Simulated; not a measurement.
**Calculated ¹¹³In nuclear quadrupole resonance for In₂Si₂O₇**

Cell: a COD entry whose atoms were relaxed with PBE, the cell held.

Space group C2/m (No. 12); a = 6.6260, b = 8.6040, c = 4.7070 Å, β = 102.94°.

```csv
site,Wyckoff,site symmetry,x,y,z
In,4g,2,0.5000,0.8063,0.0000
Si,4i,m,0.2218,0.0000,0.4110
O5,2c,2/m,0.0000,0.0000,0.5000
O6,4i,m,0.3921,0.0000,0.7190
O8,8j,1,0.2370,0.1575,0.2214
```

One atom of each set is listed; the run and its k-mesh use a cell of 11 atoms with edges of 5.43, 5.43, 4.71 Å.

Computed with an electronic-structure code: DFT, r2SCAN, plane waves and PAW, scalar-relativistic, 500 eV cutoff, Γ-centred 5×5×5 k-points, Fermi–Dirac smearing 0.02 eV.

¹¹³In: I = 9/2, Q = 761.0 mb (year-2017 value). Static lattice, zero field.

Q: At which frequencies do the ¹¹³In NQR lines lie?

A: For I = 9/2 and η = 0 the lines are |C_Q|/24 times 1, 2, 3 and 4; η shifts the lowest up most. At large η the states mix, and weaker lines appear at sums of the main ones; lines under 5 % of the strongest are left out.

```
site  atoms  V_zz (10²¹ V/m²)  C_Q (MHz)     η        line frequencies (MHz)
  In      2              8.95        165  0.31  11.1, 12.8, 20.2, 24.0, 27.2
```

Q: And for In-115 (I = 9/2, Q = 772.0 mb) on In?

A: C_Q scales with Q to 167 MHz, with lines at 11.3, 13.0, 20.5, 24.3, 27.6 MHz.

The largest force is 0.3 eV/Å, so the atoms aren't at the calculated equilibrium and relaxing them would move these values. Without spin–orbit coupling (the program notes it for In) the gradients can shift by some per cent, and by up to a factor of two, as the program warns.

The run took 65 s of wall time (64 s of CPU time) and 0.75 GiB at its peak, on 1 thread of Arm Neoverse V1 (aarch64; 8 cores open to the job, memory cap 2.5 GiB, no GPU), a shared host with a load of 0.9 a core.
